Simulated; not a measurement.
Cu Kα1 powder pattern (kinematic, no thermal factors).
```tsv
2θ (°)	relative intensity
17.17	48
24.37	22
29.97	100
34.74	62
39.00	24
42.90	10
49.95	43
53.21	12
56.34	5
59.35	43
62.28	15
65.12	5
67.91	5
73.33	7
75.97	6
78.59	3
81.19	18
83.76	20
86.32	5
88.88	1
```

The pattern is computed from a structure relaxed with the program, DFT PBE, scalar-relativistic, plane waves, PAW. No spin polarisation. Its elements are F, La.

Question: Give the structure.

Answer: La$_{3}$F.
Space group Pm-3m (No. 221). a = 5.160 Å, b = 5.160 Å, c = 5.160 Å, α = 90.00°, β = 90.00°, γ = 90.00°
| atom | site | symmetry | x | y | z |
| --- | --- | --- | --- | --- | --- |
| La | 3d | 4/mm.m | 0.0000 | 0.0000 | 0.5000 |
| F | 1a | m-3m | 0.0000 | 0.0000 | 0.0000 |

A pattern alone doesn't exclude other cells with like lines; this is the one computed.

It was reached by relaxing an invented guess, and it needn't be the stable form of this composition.

Wall-clock times with 4 atoms in the input, where recorded: PBE cell relaxation, 52 s; PBE single point, 1.9 min. They ran on one thread of AMD EPYC (Zen 3). Each time covers all that its run computed. The hosts were shared with other jobs. The program was a development build.
